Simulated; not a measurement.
# ZrO2 (Cubic zirconia): optical response by level, part 2 of 2

Aim: the dielectric function of ZrO2 (Cubic zirconia) in the independent-particle picture, and how it depends on the functional and on the gap. The runs, in order: HSE06 for the gap; optics with PBE on 6×6×6; optics with r2SCAN on 6×6×6; optics with PBE and scissors to the HSE06 gap on 6×6×6; optics with PBE with spin-orbit coupling on 6×6×6.

Plane waves, PAW; no local fields, no excitons. Earlier steps stand in the parts before.

## (5) Optics, PBE + 1.57 eV scissors

The COD entry's cell or inner coordinates are ideal or old and differ from later refinements, so a difference from it is no clean test against experiment.

The scissors of 1.573 eV comes from the difference of HSE06 and PBE direct gaps in separate runs.

Input file input.yaml:

```yaml
crystal:
  lattice:
    - [0.0, 2.5447136188, 2.5447136188]
    - [2.5447136188, 0.0, 2.5447136188]
    - [2.5447136188, 2.5447136188, 0.0]
  atoms:
    - { symbol: Zr, position: [0.0, 0.0, 0.0] }
    - { symbol: O, position: [0.25, 0.25, 0.25] }
    - { symbol: O, position: [0.75, 0.75, 0.75] }
kpoints:
  mp_grid: { grid: [6, 6, 6] }
hamiltonian:
  xc: pbe
scf:
  occupations: { method: fixed }
output:
  optics:
    e_range: [0, 17]
    de: 0.05
    sigma: 0.1
    bands: { spectra_wanted_up_to: 17 }
    scissors: 1.573
```

Launch:

```console
dft run input.yaml --threads 4 --pin off --max-ram 3686MiB --backend cpu --events-out ev --progress --plain --runs-dir out
```

The log of the run:

```text
Warning: RAYON_NUM_THREADS=4 ignored (pool sized by the plan → 4); use --threads N
Engine: dft, aarch64-unknown-linux-gnu
Pseudopotentials: kind: paw
Pseudopotential: Zr, paw, valence charge 12, recommended cutoff 420 eV (normal), Zr.paw
Pseudopotential: O, paw, valence charge 6, recommended cutoff 420 eV (normal), O.paw
Functional definition: PBE
  parameter kappa = 0.804
  parameter beta = 0.06672455060314922
  exchange = pbe_x(kappa = kappa, mu = beta*pi^2/3)
  correlation = pbe_c(beta = beta)
Crystal: 3 atoms, lattice volume = 32.957 Å³
Basis set: ecut = 420 eV, 645 PW (Γ)
Bands: 16, of which v1, the nominal top of the filled ones, is band 12 counted from 1 (11 counted from 0)
Symmetry: 48 space group operations
Space group: Fm-3m (ITA 225), of the structure as read, at distance tolerance 3.2e-5 Å
k-points: 16 of 216
Non-local potential: Zr, projectors of the file, l = 0: 3, l = 1: 2, l = 2: 2, l = 3: 2
Non-local potential: O, projectors of the file, l = 0: 2, l = 1: 2, l = 2: 1
PAW form: soft (Blöchl's): semilocal exchange-correlation on the pseudo side does not see the compensation charge
PAW one-centre angular grid: Zr, 590 points (default); XC on 64 Gauss nodes
PAW one-centre angular grid: O, 110 points (default); XC on 64 Gauss nodes
Initial density: superposition of atomic densities (neutral atoms: chi_scale 0, normalization atom), corrected by the library's trained network
Initial wavefunctions: pseudopotential atomic-orbital guess
Functional: x = pbe(κ = 0.804, μ = 0.2195149727645171), c = pbe(β = 0.06672455060314922)
SCF iter   1: F=—  HF=-5323.814938 eV  |F-HF|=—  |Δ(HF+E_count)|=         —  Δρ=2.19e-3  dr2=1.04e-3  ethr=1.77e-3  ⟨swp⟩=4.0  Hψ=1126  notcnv=0  defer=32
preconditioner: auto → none  [insulator: Δε(μ)=3.393 eV  Ē_g=17.269 eV  n_scr=14 (ndim 8)  ℏωp=30.3 eV  f_vac=0.022  ε∞_Penn≈4.1]
SCF iter   2: F=—  HF=-5323.814369 eV  |F-HF|=—  |Δ(HF+E_count)|=   5.68e-4  Δρ=1.46e-3  dr2=5.44e-4  ethr=4.34e-6  ⟨swp⟩=2.0  Hψ=608  notcnv=0  defer=32
SCF iter   3: F=—  HF=-5323.814266 eV  |F-HF|=—  |Δ(HF+E_count)|=   1.04e-4  Δρ=5.78e-4  dr2=1.84e-5  ethr=2.27e-6  ⟨swp⟩=2.0  Hψ=383  notcnv=0  defer=32
SCF iter   4: F=—  HF=-5323.814318 eV  |F-HF|=—  |Δ(HF+E_count)|=   5.24e-5  Δρ=1.48e-4  dr2=1.33e-6  ethr=7.68e-8  ⟨swp⟩=2.0  Hψ=432  notcnv=0  defer=11
SCF iter   5: F=—  HF=-5323.814322 eV  |F-HF|=—  |Δ(HF+E_count)|=   3.60e-6  Δρ=1.26e-5  dr2=1.11e-8  ethr=5.56e-9  ⟨swp⟩=2.0  Hψ=448  notcnv=0  defer=1
SCF iter   6: F=—  HF=-5323.814322 eV  |F-HF|=—  |Δ(HF+E_count)|=   4.60e-8  Δρ=1.71e-6  dr2=5.67e-10  ethr=4.62e-11  ⟨swp⟩=2.0  Hψ=423  notcnv=0  defer=3
SCF iter   7: F=—  HF=-5323.814322 eV  |F-HF|=—  |Δ(HF+E_count)|=  3.00e-11  Δρ=4.31e-7  dr2=2.73e-11  ethr=2.36e-12  ⟨swp⟩=2.2  Hψ=355  notcnv=0  defer=3
SCF iter   8: F=-5323.814322 eV  HF=-5323.814322 eV  |F-HF|=9.09e-13  |Δ(HF+E_count)|=  9.09e-12  Δρ=2.62e-8  dr2=1.03e-13  ethr=1.00e-12  ⟨swp⟩=4.6  Hψ=848  notcnv=0
SCF 1 converged in 8 iterations: F = -5323.814322 eV  dr2 = 1.03e-13
NSCF: frozen V_eff on 16 k-points
Optics k sum: 0 of 16 k-points
[...]
NSCF: frozen V_eff on 1 k-points
NSCF: frozen V_eff on 1 k-points
output.optics: what the bands over the 27 summed would add to eps1, eps2 and the energy-loss function is held between a lower and an upper bound (10 Lanczos steps). eps1, eps2 and their loss function (loss_summed_bands) are given on every row as the summed bands alone make them. Along an axis, on a row where the two bounds hold the loss function to about 1 % of the greater of itself and 0.5 % of |1/eps|, its cell (loss_completed) is given, with the completed eps1 and eps2 that it is formed of (a cell that is left empty reads nan in the table and null in the record). The two bounds hold it so along every axis on all 341 rows up to 17.000 eV. The run works to bound the rows up to 17.000 eV and no higher ones: a peak of the loss function over that energy may be left empty with no warning. To have the run work for it, set output.optics.bands.spectra_wanted_up_to to a higher energy. perfect_screening_sum, loss_f_sum_n_eff and, beside carriers, perfect_screening_limit are those of loss_summed_bands: over the bounded function the two sums would run over rows that are not all bounded, and lack what the bands left out lay past the top of the energy grid. Bounded is said of the bands left out alone, which are those that the basis at basis.ecutwfc holds: it says nothing of that cutoff, of the k-point mesh, of what the sum inside its cells errs by (eps2_relative_error), of the factors of all_electron_strengths, nor of how far the SCF is converged. The bands left out are taken at the k-points, and what their mean over the points' cells stands off that by is in neither bound: the run's estimate of it, which the test of a row counts in, is 0.23 % of |eps| at the most among the values given; where the mean stood off by over 0.5 % the points' spread read 0.1 to 3 times that
SCF converged after 8 iterations
Free energy (F): -5323.814322 eV
Harris-Foulkes:  -5323.814322 eV  (|F-HF|=9.09e-13)
Internal energy: -5323.814322 eV  (E = F + TS)
E sigma→0 (E₀):  -5323.814322 eV
Fermi energy:    12.157853 eV
--- Per-component energies (eV) ---
  E_band       = -60.698974
  E_kinetic    = 688.021176
  E_local      = -1139.759218  (includes V_loc(G=0)·N_el)
  E_nonlocal   = 171.155257
  E_hartree    = 376.460985
  E_xc         = -312.138546
  E_vxc        = -383.083372  (∫ρ·V_xc dr)
  E_paw        = -3268.853265  (= ΣΔE_a)
  E_vpaw       = -149.959807  (= ΣTr[D̂ρ^β])
  E_aug_tail   = 0.005026  (compensation charges beyond the density's cutoff)
  E_ewald      = -1838.705737
  E_smearing   = -0.000000  (= −TS)
  E_closure    = 0.000000  (closes the sum)
  Σ components = -5323.814322   (vs F -5323.814322, Δ=0.00e0)
--- Band table (eV; the first three rows and the last of 16) ---
  k-point 0: bands = ["-35.9215", "-13.7409", "-13.7409", "-13.7409", "-6.0415", "-3.4796", "6.9250", "6.9250", "6.9250", "11.6249", "11.6249", "11.6249", "15.5187", "15.5187", "18.7411", "21.5255"]
  k-point 1: bands = ["-35.9097", "-13.9290", "-13.7586", "-13.7586", "-5.6767", "-3.7336", "7.1830", "7.1830", "7.6362", "11.0248", "11.1807", "11.1807", "15.9612", "15.9612", "19.3450", "20.8695"]
  k-point 2: bands = ["-35.8862", "-14.2698", "-13.7937", "-13.7937", "-5.1358", "-3.9701", "7.7027", "7.7027", "9.0025", "10.0868", "10.6352", "10.6352", "16.2795", "16.2795", "18.4700", "20.6924"]
  k-point 15: bands = ["-35.8588", "-14.3484", "-14.0665", "-13.9187", "-4.4874", "-4.1003", "6.8182", "8.1775", "9.3851", "10.2004", "10.7432", "12.0098", "16.3808", "16.8476", "18.1796", "18.8383"]
```

Wall time 2.5 s (4 threads of Arm Neoverse V2, shared host); peak memory 0.54 GiB.

optics.tsv begins:

```
# eps_inf(xx yy zz) = 5.116215 5.116215 5.116215
# eps_inf_bands = all
# eps_inf_summed_bands(xx yy zz) = 5.020469 5.020469 5.020469
# eps_inf_completed(xx yy zz) = 5.116215 5.116215 5.116215
# eps2_relative_error = 0.0032
# eps_inf_relative_error = 0.0038
# f_sum_n_eff(xx yy zz) = 16.268164 16.268164 16.268164 of n_electrons = 24.000000
# n_bands = 27
# n_bands_set_by = photon_energy
# valid_up_to_ev = 26.973712
# least_direct_gap_ev = 3.802825e0 at k(fractional) = 0.000000 -0.500000 -0.500000, k_point = 12, channel = 0, bands = 11 12 (counted from 0)
```

The dielectric function from optics.tsv (isotropic), one row in 6 (narrow peaks fall between the rows):

```
E (eV)  ε₂ xx  ε₁ xx
  5.20   0.00   7.93
  5.50   0.98   9.80
  5.80   3.31   9.24
  6.10   3.47   8.01
  6.40   3.77   7.96
  6.70   4.28   8.12
  7.00   5.05   7.13
  7.30   4.83   7.52
  7.60   5.65   7.35
  7.90   5.92   6.91
  8.20   5.85   7.05
  8.50   6.97   8.50
  8.80   9.61   6.99
  9.10  10.41   5.24
  9.40  12.03   4.10
  9.70  12.26   1.39
 10.00  11.07   0.01
 10.30  10.01  -4.64
 10.60   6.32  -4.02
 10.90   5.10  -3.10
 11.20   4.48  -2.37
 11.50   4.42  -2.19
 11.80   3.46  -1.93
 12.10   4.52  -2.01
 12.40   3.60  -2.62
 12.70   2.69  -2.69
 13.00   2.08  -2.40
 13.30   1.55  -1.93
 13.60   1.48  -1.68
 13.90   1.16  -1.67
 14.20   0.64  -1.39
 14.50   0.37  -0.86
 14.80   0.28  -0.41
 15.10   0.32  -0.03
 15.40   0.40   0.28
 15.70   0.49   0.57
 16.00   0.83   0.64
 16.30   0.82   0.63
 16.60   0.83   0.77
 16.90   1.01   0.93
```

Tallest peaks of ε₂: 12.1 at 9.45 eV, 12.3 at 9.70 eV, 12.5 at 10.15 eV.

## (6) Optics, PBE with spin-orbit coupling

Edit input.yaml of step 5 so:

```diff
@@ -15,8 +15,11 @@
   occupations: { method: fixed }
+  n_extra_bands: 28
+magnetization:
+  noncollinear: true
+  spin_orbit: true
 output:
-  optics:
-    e_range: [0, 17]
-    de: 0.05
-    sigma: 0.1
-    bands: { spectra_wanted_up_to: 17 }
-    scissors: 1.573
+  optics: { e_range: [0, 17], de: 0.05, sigma: 0.1, bands: scf }
+  write_density: true
+  write_potential: true
+  elf: true
+  volumetric_format: npy
```

Launch:

```console
dft run input.yaml --threads 4 --pin off --max-ram 3686MiB --backend cpu --events-out ev --progress --plain --runs-dir out
```

The log of the run:

```text
Warning: RAYON_NUM_THREADS=4 ignored (pool sized by the plan → 4); use --threads N
scf.n_extra_bands = 28 over 24 filled bands (N_el = 24.0): the run solves 52 bands
[... 1 set-up line as earlier in the session ...]
Pseudopotentials: kind: paw_fr
Pseudopotential: Zr, paw_fr, valence charge 12, recommended cutoff 420 eV (normal), Zr.paw#standard-fr
Pseudopotential: O, paw_fr, valence charge 6, recommended cutoff 420 eV (normal), O.paw#standard-fr
[... 5 set-up lines as earlier in the session ...]
non-collinear run that drives no moment, with spin-orbit: no starting moment large enough to seed its density (crystal.atoms[].spin), no starting occupations that ask for one, no magnetisation constraint and no magnetic field, so the semilocal B_xc is pinned to zero
Crystal: 3 atoms, lattice volume = 32.957 Å³
Basis set: ecut = 420 eV, 645 PW (Γ)
Bands: 52, of which v1, the nominal top of the filled ones, is band 24 counted from 1 (23 counted from 0)
Symmetry: 48 space group operations + 48 with time reversal
Magnetic group: BNS 225.117 (UNI 1619), of the structure as read, at distance tolerance 3.2e-5 Å
k-points: 16 of 216
Projection manifold: j_resolved (fully-relativistic pseudo-atomic orbitals)
Non-local potential: Zr, projectors of the file, l = 0: 3, l = 1: 4, l = 2: 4, l = 3: 4
Non-local potential: O, projectors of the file, l = 0: 2, l = 1: 4, l = 2: 2
[... 3 set-up lines as earlier in the session ...]
Initial density: superposition of atomic densities (chi_scale 0.1, normalization cell, long waves kept (reshape's long-wave potential 0.00 eV rms))
[... 2 set-up lines as earlier in the session ...]
SCF iter   1: F=—  HF=-5324.794314 eV  |F-HF|=—  |Δ(HF+E_count)|=         —  Δρ=5.90e-2  dr2=1.15e0  dr2_m=0.00e0 (ungated)  ethr=3.10e-3  |M|=0.00e0 ∫|m|=0.00e0 μB  |m|>n=0.0e0 m-floor=0.0e0 τ_xc=0.0e0  β_m=0.30  ⟨swp⟩=4.1  Hψ=1424  notcnv=0  defer=378
preconditioner: auto → none  [insulator: Δε(μ)=3.843 eV  Ē_g=26.425 eV  n_scr=14 (ndim 8)  ℏωp=30.3 eV  f_vac=0.000  ε∞_Penn≈2.3]
SCF iter   2: F=—  HF=-5324.635563 eV  |F-HF|=—  |Δ(HF+E_count)|=   1.59e-1  Δρ=3.67e-2  dr2=2.80e-1  dr2_m=0.00e0 (ungated)  ethr=3.10e-3  |M|=0.00e0 ∫|m|=0.00e0 μB  |m|>n=0.0e0 m-floor=0.0e0 τ_xc=0.0e0  β_m=0.38  ⟨swp⟩=1.9  Hψ=504  notcnv=0  defer=382
SCF iter   3: F=—  HF=-5324.653018 eV  |F-HF|=—  |Δ(HF+E_count)|=   1.75e-2  Δρ=1.70e-2  dr2=7.57e-2  dr2_m=0.00e0 (ungated)  ethr=1.17e-3  |M|=0.00e0 ∫|m|=0.00e0 μB  |m|>n=0.0e0 m-floor=0.0e0 τ_xc=0.0e0  β_m=0.44  ⟨swp⟩=2.5  Hψ=383  notcnv=0  defer=384
SCF iter   4: F=—  HF=-5324.670492 eV  |F-HF|=—  |Δ(HF+E_count)|=   1.75e-2  Δρ=3.81e-3  dr2=2.17e-3  dr2_m=0.00e0 (ungated)  ethr=3.15e-4  |M|=0.00e0 ∫|m|=0.00e0 μB  |m|>n=0.0e0 m-floor=0.0e0 τ_xc=0.0e0  β_m=0.57  ⟨swp⟩=2.6  Hψ=372  notcnv=0  defer=384
SCF iter   5: F=—  HF=-5324.671615 eV  |F-HF|=—  |Δ(HF+E_count)|=   1.12e-3  Δρ=3.87e-4  dr2=1.38e-5  dr2_m=0.00e0 (ungated)  ethr=9.05e-6  |M|=0.00e0 ∫|m|=0.00e0 μB  |m|>n=0.0e0 m-floor=0.0e0 τ_xc=0.0e0  β_m=0.73  ⟨swp⟩=2.6  Hψ=443  notcnv=0  defer=384
SCF iter   6: F=—  HF=-5324.671621 eV  |F-HF|=—  |Δ(HF+E_count)|=   6.06e-6  Δρ=7.77e-5  dr2=5.17e-7  dr2_m=0.00e0 (ungated)  ethr=5.75e-8  |M|=0.00e0 ∫|m|=0.00e0 μB  |m|>n=0.0e0 m-floor=0.0e0 τ_xc=0.0e0  β_m=0.85  ⟨swp⟩=2.4  Hψ=396  notcnv=0  defer=380
SCF iter   7: F=—  HF=-5324.671622 eV  |F-HF|=—  |Δ(HF+E_count)|=   1.19e-6  Δρ=3.30e-6  dr2=2.39e-9  dr2_m=0.00e0 (ungated)  ethr=2.15e-9  |M|=0.00e0 ∫|m|=0.00e0 μB  |m|>n=0.0e0 m-floor=0.0e0 τ_xc=0.0e0  β_m=0.93  ⟨swp⟩=2.0  Hψ=519  notcnv=0  defer=380
SCF iter   8: F=—  HF=-5324.671622 eV  |F-HF|=—  |Δ(HF+E_count)|=   6.64e-9  Δρ=4.56e-7  dr2=4.15e-11  dr2_m=0.00e0 (ungated)  ethr=9.94e-12  |M|=0.00e0 ∫|m|=0.00e0 μB  |m|>n=0.0e0 m-floor=0.0e0 τ_xc=0.0e0  β_m=0.95  ⟨swp⟩=2.0  Hψ=418  notcnv=0  defer=380
SCF iter   9: F=-5324.671622 eV  HF=-5324.671622 eV  |F-HF|=9.09e-13  |Δ(HF+E_count)|=  1.27e-11  Δρ=4.34e-8  dr2=4.25e-13  dr2_m=0.00e0 (ungated)  ethr=1.00e-12  |M|=0.00e0 ∫|m|=0.00e0 μB  |m|>n=0.0e0 m-floor=0.0e0 τ_xc=0.0e0  ⟨swp⟩=11.5  Hψ=2465  notcnv=0
SCF 1 converged in 9 iterations: F = -5324.671622 eV  dr2 = 4.25e-13
Optics k sum: 0 of 16 k-points
[...]
SCF converged after 9 iterations
Magnetization: |M| = 0.0000 μB,  M = (+0.0000, +0.0000, +0.0000) μB
Absolute magnetization: 0.0000 μB (∫|m|)
  site 0: m = (+0.0000, +0.0000, +0.0000) μB, |m| = 0.0000 μB  (R = 0.91 Å)
  site 1: m = (+0.0000, +0.0000, +0.0000) μB, |m| = 0.0000 μB  (R = 0.91 Å)
  site 2: m = (+0.0000, +0.0000, +0.0000) μB, |m| = 0.0000 μB  (R = 0.91 Å)
Free energy (F): -5324.671622 eV
Harris-Foulkes:  -5324.671622 eV  (|F-HF|=9.09e-13)
Internal energy: -5324.671622 eV  (E = F + TS)
E sigma→0 (E₀):  -5324.671622 eV
Fermi energy:    12.158018 eV
--- Per-component energies (eV) ---
  E_band       = -60.822686
  E_kinetic    = 687.926184
  E_local      = -1139.805205  (includes V_loc(G=0)·N_el)
  E_nonlocal   = 171.209167
  E_hartree    = 376.480319
  E_xc         = -312.089820
  E_vxc        = -383.023356  (∫ρ·V_xc dr)
  E_paw        = -3269.691555  (= ΣΔE_a)
  E_vpaw       = -150.095134  (= ΣTr[D̂ρ^β])
  E_aug_tail   = 0.005026  (compensation charges beyond the density's cutoff)
  E_ewald      = -1838.705737
  E_smearing   = -0.000000  (= −TS)
  E_closure    = -0.000000  (closes the sum)
  Σ components = -5324.671622   (vs F -5324.671622, Δ=0.00e0)
--- Band table (eV; the first three rows and the last of 16) ---
  k-point 0: bands = ["-35.9087", "-35.9087", "-14.9566", "-14.9566", "-13.1705", "-13.1705", "-13.1705", "-13.1705", "-6.0409", "-6.0409", "-3.4794", "-3.4794", "6.9234", "6.9234", "6.9265", "6.9265", "6.9265", "6.9265", "11.5770", "11.5770", "11.6486", "11.6486", "11.6486", "11.6486", "15.5209", "15.5209", "15.5209", "15.5209", "18.7416", "18.7416", "21.4992", "21.4992", "21.4992", "21.4992", "21.5924", "21.5924", "26.3357", "26.3357", "26.6501", "26.6501", "26.6501", "26.6501", "34.8362", "34.8362", "35.9655", "35.9655", "35.9655", "35.9655", "39.8987", "39.8987", "39.8987", "39.8987"]
  k-point 1: bands = ["-35.8970", "-35.8970", "-15.0202", "-15.0202", "-13.3137", "-13.3137", "-13.1896", "-13.1896", "-5.6743", "-5.6743", "-3.7332", "-3.7332", "7.1817", "7.1817", "7.1852", "7.1852", "7.6365", "7.6365", "11.0188", "11.0188", "11.1623", "11.1623", "11.2053", "11.2053", "15.9530", "15.9530", "15.9729", "15.9729", "19.3453", "19.3453", "20.8688", "20.8688", "21.1262", "21.1262", "21.1998", "21.1998", "25.9678", "25.9678", "27.3021", "27.3021", "27.4977", "27.4977", "34.7445", "34.7445", "34.7570", "34.7570", "36.4751", "36.4751", "38.3579", "38.3579", "38.3631", "38.3631"]
  k-point 2: bands = ["-35.8734", "-35.8734", "-15.1578", "-15.1578", "-13.5522", "-13.5522", "-13.2273", "-13.2273", "-5.1337", "-5.1337", "-3.9673", "-3.9673", "7.7027", "7.7027", "7.7035", "7.7035", "9.0020", "9.0020", "10.0864", "10.0864", "10.6016", "10.6016", "10.6700", "10.6700", "16.2539", "16.2539", "16.3073", "16.3073", "18.4748", "18.4748", "20.6487", "20.6487", "20.7453", "20.7453", "21.6081", "21.6081", "25.4190", "25.4190", "29.4893", "29.4893", "29.6900", "29.6900", "33.2081", "33.2081", "33.2155", "33.2155", "35.8584", "35.8584", "36.4739", "36.4739", "36.5536", "36.5536"]
  k-point 15: bands = ["-35.8460", "-35.8460", "-15.2784", "-15.2784", "-13.7049", "-13.7049", "-13.4331", "-13.4331", "-4.4905", "-4.4905", "-4.0907", "-4.0907", "6.8185", "6.8185", "8.1765", "8.1765", "9.3854", "9.3854", "10.2013", "10.2013", "10.7441", "10.7441", "12.0100", "12.0100", "16.3816", "16.3816", "16.8466", "16.8466", "18.1848", "18.1848", "18.8425", "18.8425", "19.5512", "19.5512", "24.7367", "24.7367", "26.9915", "26.9915", "28.2628", "28.2628", "28.8833", "28.8833", "30.2839", "30.2839", "31.7701", "31.7701", "32.8138", "32.8138", "36.2910", "36.2910", "37.7765", "37.7765"]
```

It took 15 s on 4 threads of Arm Neoverse V2, shared host; peak memory 0.74 GiB.

From the head of optics.tsv:

```
# eps_inf(xx yy zz) = 5.802901 5.802901 5.802901
# eps_inf_bands = summed_by_request
# eps_inf_summed_bands(xx yy zz) = 5.802901 5.802901 5.802901
# eps2_relative_error = 0.0040
# eps_inf_relative_error = 0.0037
# f_sum_n_eff(xx yy zz) = 15.967054 15.967054 15.967054 of n_electrons = 24.000000
# n_bands = 52
# valid_up_to_ev = 23.057893
# least_direct_gap_ev = 3.804267e0 at k(fractional) = 0.000000 -0.500000 -0.500000, k_point = 12, channel = 0, bands = 23 24 (counted from 0)
```

The dielectric function from optics.tsv (isotropic), one row in 6 (narrow peaks fall between the rows):

```
E (eV)  ε₂ xx  ε₁ xx
  3.65   0.00   8.33
  3.95   1.20  10.14
  4.25   3.43   9.44
  4.55   3.48   8.32
  4.85   3.84   8.23
  5.15   4.44   8.37
  5.45   5.06   7.14
  5.75   4.86   7.85
  6.05   5.66   7.52
  6.35   5.92   7.10
  6.65   5.83   7.31
  6.95   7.24   8.75
  7.25   9.62   7.08
  7.55  10.37   5.36
  7.85  12.11   3.99
  8.15  12.20   1.33
  8.45  11.24   0.21
  8.75   9.63  -4.48
  9.05   6.22  -3.79
  9.35   5.05  -2.91
  9.65   4.46  -2.19
  9.95   4.39  -2.08
 10.25   3.48  -1.65
 10.55   4.48  -1.98
 10.85   3.56  -2.52
 11.15   2.64  -2.54
 11.45   2.05  -2.26
 11.75   1.54  -1.78
 12.05   1.48  -1.56
 12.35   1.12  -1.55
 12.65   0.61  -1.25
 12.95   0.37  -0.73
 13.25   0.28  -0.28
 13.55   0.32   0.08
 13.85   0.41   0.39
 14.15   0.51   0.69
 14.45   0.84   0.71
 14.75   0.82   0.72
 15.05   0.83   0.86
 15.35   1.05   1.01
 15.65   1.08   0.76
 15.95   1.16   0.95
 16.25   1.25   0.55
 16.55   0.83   0.46
 16.85   0.60   0.74
```

Tallest peaks of ε₂: 12.1 at 7.85 eV, 12.2 at 8.15 eV, 12.5 at 8.55 eV.

## (7) The levels side by side

```csv
level,mesh,least direct gap on the mesh (eV),ε∞,tallest peak of ε₂,time
PBE,6×6×6,3.80,5.92,12.5 at 8.55 eV,2.5 s
r2SCAN,6×6×6,4.29,5.32,11.9 at 9.15 eV,4.2 s
PBE + 1.57 eV scissors,6×6×6,5.38,5.12,12.5 at 10.15 eV,2.5 s
PBE with spin-orbit coupling,6×6×6,3.80,5.80,12.5 at 8.55 eV,15 s
```

## (8) Results

The summary covers parts 1 to 2.

| quantity | value |
| --- | --- |
| ε∞, PBE | 5.92 |
| ε∞, r2SCAN | 5.32 |
| ε∞, PBE + 1.57 eV scissors | 5.12 |
| ε∞, PBE with spin-orbit coupling | 5.80 |
| tallest peak of ε₂, PBE | 12.5 at 8.55 eV |
| tallest peak of ε₂, r2SCAN | 11.9 at 9.15 eV |
| tallest peak of ε₂, PBE + 1.57 eV scissors | 12.5 at 10.15 eV |
| tallest peak of ε₂, PBE with spin-orbit coupling | 12.5 at 8.55 eV |
| HSE06 direct gap | 5.38 eV |

In words: From PBE to PBE + 1.57 eV scissors the direct gap grows from 3.80 to 5.38 eV, and ε∞ goes from 5.92 to 5.12: a wider gap screens less. Spin-orbit coupling moves the direct gap by +0.00 eV; ε∞ doesn't compare between these two runs, as the bands summed differ. Local fields and excitons are left out: both change ε∞, and without excitons the onset lacks its lines.
